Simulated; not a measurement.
**WO3 at a changed volume: Field gradients at the nuclei**

The cell is a refined structure from the COD, relaxed with PBE at fixed cell and then changed (volume scaled by 1.06).

```
W O
1.0
     7.44113    0.00000    0.00000
    -3.72057    6.44421    0.00000
     0.00000    0.00000    3.97547
W O
3 9
Direct
  0.50000 0.00000 0.00000
  0.50000 0.50000 0.00000
  0.00000 0.50000 0.00000
  0.50000 0.00000 0.50000
  0.50000 0.50000 0.50000
  0.00000 0.50000 0.50000
  0.21157 0.42313 0.00000
  0.78843 0.21157 0.00000
  0.57687 0.78843 0.00000
  0.78843 0.57687 0.00000
  0.21157 0.78843 0.00000
  0.42313 0.21157 0.00000
```

Atoms are numbered from 1 in the order listed; like atoms form one site, named after its first atom.

Level of theory: DFT, PBE, plane waves and PAW, scalar-relativistic, 420 eV cutoff, Γ-centred 4×4×5 k-points, Fermi–Dirac smearing 0.02 eV.

V_zz is the principal component of the electric field gradient with the largest magnitude, η = (V_xx − V_yy)/V_zz and C_Q = eQV_zz/h. Directions are in the Cartesian axes of the cell vectors above, for the atom listed; none is given where the gradient is under 0.02 or η is above 0.95.

| site | first atom | first shell | V_zz (10²¹ V/m²) | η | direction of V_zz (x, y, z) |
| --- | --- | --- | --- | --- | --- |
| W | 1 | 6 O at 1.93–1.99 Å | 17.32 | 0.63 | 0.00 0.00 1.00 |
| O4 | 4 | 2 W at 1.99 Å, angle 180° | 5.19 | 0.00 | 0.00 0.00 1.00 |
| O7 | 7 | 2 W at 1.93 Å, angle 150° | 2.76 | 0.15 | 1.00 0.00 0.00 |

At O4 V_zz points along the line of its two bonds (within 1°). At O7 V_zz runs parallel to the line that joins its two neighbours (within 1°).

Without spin–orbit coupling the gradients at and beside W can be off by some per cent, at some sites by more. At this changed cell the PBE pressure is -9 GPa. The atoms aren't relaxed in the changed cell (largest force 0.6 eV/Å).

Run time: the run behind this (12 atoms in its input) needed 12 s of wall time on one thread of Arm Neoverse V2. The command was `dft run input.yaml --threads 1 --pin off --max-ram 2560MiB --backend cpu --events-out ev --progress --plain --runs-dir out`. The host was shared, so the time is rough. The program was a development build.
